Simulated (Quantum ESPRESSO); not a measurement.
# ZrB (Pmm2) in Quantum ESPRESSO: a series of runs, part 2 of 3

Quantum ESPRESSO 7.5. The steps go on from the part before.

**3. Phonons, PBE**

pw.in

```
&CONTROL
  calculation = 'scf'
  prefix = 'pwscf'
  outdir = './tmp'
  pseudo_dir = './pseudo'
  tprnfor = .true.
  tstress = .true.
  disk_io = 'low'
/
&SYSTEM
  ibrav = 0
  celldm(1) = 8
  nat = 2
  ntyp = 2
  ecutwfc = 76
  nbnd = 13
  occupations = 'smearing'
  smearing = 'mv'
  degauss = 0.01469973
/
&ELECTRONS
  conv_thr = 4d-10
  electron_maxstep = 120
  mixing_beta = 0.5
/
ATOMIC_SPECIES
Zr    91.2240 Zr.upf
B     10.8100 B.upf
CELL_PARAMETERS alat
  0.7809973251584   0.0000000000000   0.0000000000000
  0.0000000000000   0.7924665454402   0.0000000000000
  0.0000000000000   0.0000000000000   0.6952639232558
ATOMIC_POSITIONS crystal
Zr     0.0000000000    0.5000000000    0.1430201400
B      0.5000000000    0.0000000000    0.7684669200
K_POINTS automatic
8 8 9 0 0 0
```

relax.in

```
&CONTROL
  calculation = 'relax'
  prefix = 'pwscf'
  outdir = './tmp'
  pseudo_dir = './pseudo'
  tprnfor = .true.
  tstress = .true.
  disk_io = 'low'
  nstep = 40
  forc_conv_thr = 0.0001
  etot_conv_thr = 1d-06
/
&SYSTEM
  ibrav = 0
  celldm(1) = 8
  nat = 2
  ntyp = 2
  ecutwfc = 76
  nbnd = 13
  occupations = 'smearing'
  smearing = 'mv'
  degauss = 0.01469973
/
&ELECTRONS
  conv_thr = 4d-10
  electron_maxstep = 120
  mixing_beta = 0.5
/
&IONS
  ion_dynamics = 'bfgs'
/
ATOMIC_SPECIES
Zr    91.2240 Zr.upf
B     10.8100 B.upf
CELL_PARAMETERS alat
  0.7809973251584   0.0000000000000   0.0000000000000
  0.0000000000000   0.7924665454402   0.0000000000000
  0.0000000000000   0.0000000000000   0.6952639232558
ATOMIC_POSITIONS crystal
Zr     0.0000000000    0.5000000000    0.1430201400
B      0.5000000000    0.0000000000    0.7684669200
K_POINTS automatic
8 8 9 0 0 0
```

scf2.in

```
&CONTROL
  calculation = 'scf'
  prefix = 'pwscf'
  outdir = './tmp'
  pseudo_dir = './pseudo'
  tprnfor = .true.
  tstress = .true.
  disk_io = 'low'
/
&SYSTEM
  ibrav = 0
  celldm(1) = 8
  nat = 2
  ntyp = 2
  ecutwfc = 76
  nbnd = 13
  occupations = 'smearing'
  smearing = 'mv'
  degauss = 0.01469973
/
&ELECTRONS
  conv_thr = 1d-13
  electron_maxstep = 120
  mixing_beta = 0.5
  startingpot = 'file'
  startingwfc = 'file'
/
ATOMIC_SPECIES
Zr    91.2240 Zr.upf
B     10.8100 B.upf
CELL_PARAMETERS alat
  0.7809973251584   0.0000000000000   0.0000000000000
  0.0000000000000   0.7924665454402   0.0000000000000
  0.0000000000000   0.0000000000000   0.6952639232558
ATOMIC_POSITIONS crystal
Zr     0.0000000000    0.5000000000    0.2057450253
B      0.5000000000    0.0000000000    0.7057450253
K_POINTS automatic
8 8 9 0 0 0
```

ph.in

```
phonons of ZrB
&INPUTPH
  prefix = 'pwscf'
  outdir = './tmp'
  tr2_ph = 1d-18
  fildyn = 'dyn'
  niter_ph = 90
  alpha_mix(1) = 0.4
/
0.0000000000 0.0000000000 0.0000000000
```

dynmat.in

```
&INPUT
  fildyn = 'dyn'
  asr = 'crystal'
  filout = 'dynmat.disp'
  fileig = 'dynmat.eig'
/
```

Potentials or basis: PseudoDojo 0.4.1 SR PBE standard.

Started as:

```console
$ OMP_NUM_THREADS=1 mpirun -n 4 pw.x -nk 4 -in pw.in > pw.out
$ OMP_NUM_THREADS=1 mpirun -n 4 pw.x -nk 4 -in relax.in > relax.out
$ OMP_NUM_THREADS=1 mpirun -n 4 pw.x -nk 4 -in scf2.in > scf2.out
$ OMP_NUM_THREADS=1 mpirun -n 4 ph.x -nk 4 -in ph.in > ph.out
$ OMP_NUM_THREADS=1 mpirun -n 1 dynmat.x -in dynmat.in > dynmat.out
```

pw.out:

```text
This program is part of the open-source Quantum ESPRESSO suite
     for quantum simulation of materials; please cite
[... 6 lines left out ...]
     using ibrav=0 with symmetry is DISCOURAGED, use correct ibrav instead

     K-points division:     npool     =       4
     Subspace diagonalization in iterative solution of the eigenvalue problem:
     a serial algorithm will be used

     G-vector sticks info
     --------------------
     sticks:   dense  smooth     PW     G-vecs:    dense   smooth      PW
     Sum         961     961    293                19747    19747    3289

     Using Slab Decomposition

     bravais-lattice index     =            0
     lattice parameter (alat)  =       8.0000  a.u.
     unit-cell volume          =     220.3181 (a.u.)^3
     number of atoms/cell      =            2
     number of atomic types    =            2
     number of electrons       =        15.00
     number of Kohn-Sham states=           13
     kinetic-energy cutoff     =      76.0000  Ry
     charge density cutoff     =     304.0000  Ry
     scf convergence threshold =      4.0E-10
     mixing beta               =       0.5000
     number of iterations used =            8  plain     mixing
     Exchange-correlation= PBE
                           (   1   4   3   4   0   0   0)

     celldm(1)=   8.000000  celldm(2)=   0.000000  celldm(3)=   0.000000
     celldm(4)=   0.000000  celldm(5)=   0.000000  celldm(6)=   0.000000

     crystal axes: (cart. coord. in units of alat)
[... 28 lines left out ...]
                l(3) =   1
                l(4) =   1

     atomic species   valence    mass     pseudopotential
     Zr               12.00    91.22400     Zr( 1.00)
     B                 3.00    10.81000     B ( 1.00)

      4 Sym. Ops. (no inversion) found

   Cartesian axes

     site n.     atom                  positions (alat units)
         1        Zr     tau(   1) = (   0.0000000   0.3962333   0.0994367  )
         2        B      tau(   2) = (   0.3904987   0.0000000   0.5342873  )

     number of k points=   125  Marzari-Vanderbilt smearing, width (Ry)=  0.0147

     Number of k-points >= 100: set verbosity='high' to print them.

     Dense  grid:    19747 G-vectors     FFT dimensions: (  36,  36,  32)

     Initial potential from superposition of free atoms

     starting charge      14.9974, renormalised to      15.0000
     Starting wfcs are   14 randomized atomic wfcs

     Self-consistent Calculation

     iteration #  1     ecut=    76.00 Ry     beta= 0.50
     Davidson diagonalization with overlap
     ethr =  1.00E-02,  avg # of iterations =  2.2

     total energy              =    -107.02266282 Ry
     estimated scf accuracy    <       0.15676647 Ry
[... 57 lines left out ...]
     iteration # 10     ecut=    76.00 Ry     beta= 0.50
     Davidson diagonalization with overlap
     ethr =  4.93E-12,  avg # of iterations =  2.1

     End of self-consistent calculation

     Number of k-points >= 100: set verbosity='high' to print the bands.

     the Fermi energy is    11.8589 ev

!    total energy              =    -107.08636401 Ry
     estimated scf accuracy    <          5.9E-11 Ry
     smearing contrib. (-TS)   =      -0.00030487 Ry
     internal energy E=F+TS    =    -107.08605913 Ry

     The total energy is F=E-TS. E is the sum of the following terms:
     one-electron contribution =     -19.34892934 Ry
     hartree contribution      =      15.51811745 Ry
     xc contribution           =     -22.25502780 Ry
     ewald contribution        =     -81.00021945 Ry

     convergence has been achieved in  10 iterations

     Forces acting on atoms (cartesian axes, Ry/au):

     atom    1 type  1   force =     0.00000000    0.00000000    0.00766562
     atom    2 type  2   force =     0.00000000    0.00000000   -0.00766562

     Total force =     0.010841     Total SCF correction =     0.000000

     Computing stress (Cartesian axis) and pressure

          total   stress  (Ry/bohr**3)                   (kbar)     P=     -161.14
  -0.00108546   0.00000000   0.00000000         -159.68        0.00        0.00
   0.00000000  -0.00104288   0.00000000            0.00     -153.41        0.00
   0.00000000   0.00000000  -0.00115790            0.00        0.00     -170.33

=------------------------------------------------------------------------------=
   JOB DONE.
=------------------------------------------------------------------------------=
```

Run time: 3.9 min. Hardware: 4 MPI ranks of Arm Neoverse V2, shared host; peak memory 0.28 GiB.

What came out:

- Free energy: -1457.0096 eV
- Pressure after relaxing: -19.0 GPa
- Band gap on the k mesh: none (metal or under the smearing width)
- Highest phonon frequency at Γ: 246 cm⁻¹

The path:
```tsv
step	energy change (eV)	largest force (eV/Å)	pressure (GPa)
1	0.0000	0.1971	-16.11
2	-0.0016	0.1887	-16.24
3	-0.0032	0.1796	-16.38
4	-0.0055	0.1662	-16.59
5	-0.0087	0.1469	-16.88
6	-0.0127	0.1199	-17.27
7	-0.0173	0.0848	-17.79
8	-0.0216	0.0470	-18.40
9	-0.0244	0.0210	-18.87
10	-0.0253	0.0053	-19.04
11	-0.0254	0.0001	-19.05
12	-0.0254	0.0000	-19.05
```

Final structure:
```
CELL_PARAMETERS angstrom
3.30629 0.00000 0.00000
0.00000 3.35484 0.00000
0.00000 0.00000 2.94334
ATOMIC_POSITIONS crystal
Zr 0.00000 0.50000 0.20575
B 0.50000 0.00000 0.70574
```

Levels at points of the mesh, in eV from the Fermi level:
```
             k point  band 5  band 6  band 7  band 8  band 9  band 10  band 11  band 12
  (0.00, 0.00, 0.00)   -8.93   -1.49   -1.43    1.52    1.72     3.16     3.65     4.28
 (0.00, -0.50, 0.00)   -6.47   -4.78   -0.90   -0.77    1.29     4.19     4.56     7.38
 (-0.50, 0.00, 0.00)   -6.38   -4.75   -0.97   -0.85    1.31     4.46     4.51     7.32
(-0.50, -0.50, 0.00)   -6.81   -1.83   -1.76   -1.22    3.01     3.08     4.46     4.71
```

Phonon frequencies in cm⁻¹ (negative: imaginary):
```
              q point          frequencies
(0.000, 0.000, 0.000)  -1 -1 -1 80 213 246
```

Caveat: the mesh is thin for the phonons of a metal; the cell is more than 3 GPa from zero pressure, which shifts response properties; the cell relaxed to another space group than the one typed.

**4. Phonons, PBE**

pw.in is that of step 3.

relax.in is that of step 3.

scf2.in is that of step 3.

ph.in is that of step 3.

dynmat.in is that of step 3.

Potentials or basis: PseudoDojo 0.4 SR PBE stringent.

Started as:

```console
$ OMP_NUM_THREADS=1 mpirun -n 4 pw.x -nk 4 -in pw.in > pw.out
$ OMP_NUM_THREADS=1 mpirun -n 4 pw.x -nk 4 -in relax.in > relax.out
$ OMP_NUM_THREADS=1 mpirun -n 4 pw.x -nk 4 -in scf2.in > scf2.out
$ OMP_NUM_THREADS=1 mpirun -n 4 ph.x -nk 4 -in ph.in > ph.out
$ OMP_NUM_THREADS=1 mpirun -n 1 dynmat.x -in dynmat.in > dynmat.out
```

pw.out:

```text
This program is part of the open-source Quantum ESPRESSO suite
     for quantum simulation of materials; please cite
[... 6 lines left out ...]
     using ibrav=0 with symmetry is DISCOURAGED, use correct ibrav instead

     K-points division:     npool     =       4
     Subspace diagonalization in iterative solution of the eigenvalue problem:
     a serial algorithm will be used

     G-vector sticks info
     --------------------
     sticks:   dense  smooth     PW     G-vecs:    dense   smooth      PW
     Sum         961     961    293                19747    19747    3289

     Using Slab Decomposition

     bravais-lattice index     =            0
     lattice parameter (alat)  =       8.0000  a.u.
     unit-cell volume          =     220.3181 (a.u.)^3
     number of atoms/cell      =            2
     number of atomic types    =            2
     number of electrons       =        15.00
     number of Kohn-Sham states=           13
     kinetic-energy cutoff     =      76.0000  Ry
     charge density cutoff     =     304.0000  Ry
     scf convergence threshold =      4.0E-10
     mixing beta               =       0.5000
     number of iterations used =            8  plain     mixing
     Exchange-correlation= PBE
                           (   1   4   3   4   0   0   0)

     celldm(1)=   8.000000  celldm(2)=   0.000000  celldm(3)=   0.000000
     celldm(4)=   0.000000  celldm(5)=   0.000000  celldm(6)=   0.000000

     crystal axes: (cart. coord. in units of alat)
               a(1) = (   0.780997   0.000000   0.000000 )
               a(2) = (   0.000000   0.792467   0.000000 )
               a(3) = (   0.000000   0.000000   0.695264 )

     reciprocal axes: (cart. coord. in units 2 pi/alat)
               b(1) = (  1.280414  0.000000  0.000000 )
               b(2) = (  0.000000  1.261883  0.000000 )
               b(3) = (  0.000000  0.000000  1.438303 )

     PseudoPot. # 1 for Zr read from file:
     Zr.upf
     Pseudo is Norm-conserving + core correction, Zval = 12.0
     Generated using ONCVPSP code by D. R. Hamann
     Using radial grid of 1622 points,  6 beta functions with:
                l(1) =   0
                l(2) =   0
                l(3) =   1
                l(4) =   1
                l(5) =   2
                l(6) =   2

     PseudoPot. # 2 for B  read from file:
     B.upf
     Pseudo is Norm-conserving + core correction, Zval =  3.0
     Generated using ONCVPSP code by D. R. Hamann
     Using radial grid of 1534 points,  4 beta functions with:
                l(1) =   0
                l(2) =   0
                l(3) =   1
                l(4) =   1

     atomic species   valence    mass     pseudopotential
     Zr               12.00    91.22400     Zr( 1.00)
     B                 3.00    10.81000     B ( 1.00)

      4 Sym. Ops. (no inversion) found

   Cartesian axes

     site n.     atom                  positions (alat units)
         1        Zr     tau(   1) = (   0.0000000   0.3962333   0.0994367  )
         2        B      tau(   2) = (   0.3904987   0.0000000   0.5342873  )

     number of k points=   125  Marzari-Vanderbilt smearing, width (Ry)=  0.0147

     Number of k-points >= 100: set verbosity='high' to print them.

     Dense  grid:    19747 G-vectors     FFT dimensions: (  36,  36,  32)

     Initial potential from superposition of free atoms

     starting charge      14.9974, renormalised to      15.0000
     Starting wfcs are   14 randomized atomic wfcs

     Self-consistent Calculation

     iteration #  1     ecut=    76.00 Ry     beta= 0.50
     Davidson diagonalization with overlap
     ethr =  1.00E-02,  avg # of iterations =  2.2

     total energy              =    -107.02266282 Ry
     estimated scf accuracy    <       0.15676647 Ry

     iteration #  2     ecut=    76.00 Ry     beta= 0.50
     Davidson diagonalization with overlap
     ethr =  1.05E-03,  avg # of iterations =  2.0

     total energy              =    -107.07131732 Ry
     estimated scf accuracy    <       0.11134448 Ry

     iteration #  3     ecut=    76.00 Ry     beta= 0.50
     Davidson diagonalization with overlap
     ethr =  7.42E-04,  avg # of iterations =  1.0

     total energy              =    -107.08527186 Ry
     estimated scf accuracy    <       0.00385162 Ry

     iteration #  4     ecut=    76.00 Ry     beta= 0.50
     Davidson diagonalization with overlap
     ethr =  2.57E-05,  avg # of iterations =  2.4

     total energy              =    -107.08609644 Ry
     estimated scf accuracy    <       0.00136583 Ry

     iteration #  5     ecut=    76.00 Ry     beta= 0.50
     Davidson diagonalization with overlap
     ethr =  9.11E-06,  avg # of iterations =  1.2

     total energy              =    -107.08635915 Ry
     estimated scf accuracy    <       0.00003670 Ry

     iteration #  6     ecut=    76.00 Ry     beta= 0.50
     Davidson diagonalization with overlap
     ethr =  2.45E-07,  avg # of iterations =  2.2

     total energy              =    -107.08636366 Ry
     estimated scf accuracy    <       0.00000189 Ry

     iteration #  7     ecut=    76.00 Ry     beta= 0.50
     Davidson diagonalization with overlap
     ethr =  1.26E-08,  avg # of iterations =  2.5

     total energy              =    -107.08636398 Ry
     estimated scf accuracy    <       0.00000004 Ry

     iteration #  8     ecut=    76.00 Ry     beta= 0.50
     Davidson diagonalization with overlap
     ethr =  2.80E-10,  avg # of iterations =  3.5

     total energy              =    -107.08636400 Ry
     estimated scf accuracy    <       0.00000003 Ry

     iteration #  9     ecut=    76.00 Ry     beta= 0.50
     Davidson diagonalization with overlap
     ethr =  2.15E-10,  avg # of iterations =  1.7

     total energy              =    -107.08636401 Ry
     estimated scf accuracy    <          7.4E-10 Ry

     iteration # 10     ecut=    76.00 Ry     beta= 0.50
     Davidson diagonalization with overlap
     ethr =  4.93E-12,  avg # of iterations =  2.1

     End of self-consistent calculation

     Number of k-points >= 100: set verbosity='high' to print the bands.

     the Fermi energy is    11.8589 ev

!    total energy              =    -107.08636401 Ry
     estimated scf accuracy    <          5.9E-11 Ry
     smearing contrib. (-TS)   =      -0.00030487 Ry
     internal energy E=F+TS    =    -107.08605913 Ry

     The total energy is F=E-TS. E is the sum of the following terms:
     one-electron contribution =     -19.34892934 Ry
     hartree contribution      =      15.51811745 Ry
     xc contribution           =     -22.25502780 Ry
     ewald contribution        =     -81.00021945 Ry

     convergence has been achieved in  10 iterations

     Forces acting on atoms (cartesian axes, Ry/au):

     atom    1 type  1   force =     0.00000000    0.00000000    0.00766562
     atom    2 type  2   force =     0.00000000    0.00000000   -0.00766562

     Total force =     0.010841     Total SCF correction =     0.000000

     Computing stress (Cartesian axis) and pressure

          total   stress  (Ry/bohr**3)                   (kbar)     P=     -161.14
  -0.00108546   0.00000000   0.00000000         -159.68        0.00        0.00
   0.00000000  -0.00104288   0.00000000            0.00     -153.41        0.00
   0.00000000   0.00000000  -0.00115790            0.00        0.00     -170.33

=------------------------------------------------------------------------------=
   JOB DONE.
=------------------------------------------------------------------------------=
```

Wall time 3.9 min (4 MPI ranks of Arm Neoverse V2, shared host); peak memory 0.28 GiB.

Results:

```
Free energy                   : -1457.0096 eV
Pressure after relaxing       : -19.0 GPa
Band gap on the k mesh        : none (metal or under the smearing width)
Highest phonon frequency at Γ : 246 cm⁻¹
```

Step by step:
```csv
step,energy change (eV),largest force (eV/Å),pressure (GPa)
1,0.0000,0.1971,-16.11
2,-0.0016,0.1887,-16.24
3,-0.0032,0.1796,-16.38
4,-0.0055,0.1662,-16.59
5,-0.0087,0.1469,-16.88
6,-0.0127,0.1199,-17.27
7,-0.0173,0.0848,-17.79
8,-0.0216,0.0470,-18.40
9,-0.0244,0.0210,-18.87
10,-0.0253,0.0053,-19.04
11,-0.0254,0.0001,-19.05
12,-0.0254,0.0000,-19.05
```

Final structure:
```cif
data_structure
_symmetry_space_group_name_H-M 'P 1'
_symmetry_Int_Tables_number 1
_cell_length_a 3.3063
_cell_length_b 3.3548
_cell_length_c 2.9433
_cell_angle_alpha 90.000
_cell_angle_beta 90.000
_cell_angle_gamma 90.000
_cell_volume 32.65
loop_
_atom_site_label
_atom_site_type_symbol
_atom_site_fract_x
_atom_site_fract_y
_atom_site_fract_z
_atom_site_occupancy
Zr1 Zr 0.00000 0.50000 0.20575 1
B1 B 0.50000 0.00000 0.70574 1
```

Phonon frequencies in cm⁻¹ (negative: imaginary):
| q point | frequencies |
| --- | --- |
| (0.000, 0.000, 0.000) | -1 -1 -1 80 213 246 |

Caveat: the mesh is thin for the phonons of a metal; the cell is more than 3 GPa from zero pressure, which shifts response properties; the cell relaxed to another space group than the one typed.

(Continued in part 3 of 3.)
